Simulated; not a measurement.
Theory: DFT PBE, scalar-relativistic, plane waves, PAW. All cells share a 420 eV cutoff and Γ-centred k meshes spaced about 0.3 Å⁻¹ or finer (0.25 for metals, 2π included). No spin polarisation.

A search for BF relaxed 31 candidates briefly (structure types from databases with the species swapped and random cells on Wyckoff sites, of up to 8 atoms) and refined the best few, then tested the leader with random kicks and phonons.

Formation energies are uncorrected and refer to the elements' standard structures at the same level (F₂ as a molecule).

Question: What is the best cell found for BF?

Answer: Space group P-1 (No. 2), triclinic, a = 3.102 Å, b = 4.904 Å, c = 6.884 Å, α = 88.0°, β = 79.8°, γ = 72.0°. B on its first site has 1 F at 1.34 Å and 3 B at 1.80 Å; B on its second site has 1 F at 1.31 Å and 2 B at 1.74–1.80 Å; around F on its first site lies 1 B at 1.34 Å; around F on its second site lies 1 B at 1.31 Å. It came from a cell built on the sites of a database cell of InCl (Cmc2_1), after a further fall when its atoms were moved at random. Its energy over the elements is −1.44 eV/atom, and it has no gap on the mesh. Its phonons show no imaginary mode at Γ, the only point computed. With its atoms moved at random it came back.

```
B F
1.0
     3.10224    0.00000    0.00000
     1.51318    4.66455    0.00000
     1.22265   -0.14977    6.77319
B F
4 4
Direct
  0.73703 0.97412 0.06439
  0.04102 0.35585 0.07910
  0.95898 0.64415 0.92090
  0.26297 0.02588 0.93561
  0.67602 0.94001 0.26077
  0.95347 0.38537 0.27197
  0.04653 0.61463 0.72803
  0.32398 0.05999 0.73923
```

It is the lowest that this search found, not a proven ground state; larger cells weren't tried, and a mixture of other phases may lie lower. No dispersion correction is applied, so the spacing and binding between layers, chains or molecules are poorly described. The runs of the search kept here took about 150 CPU minutes on Intel(R) Xeon(R) Platinum 8375C CPU @ 2.90GHz (Ice Lake), a shared host. Some candidate types were left out of the draw beforehand, so a known form may be missing.
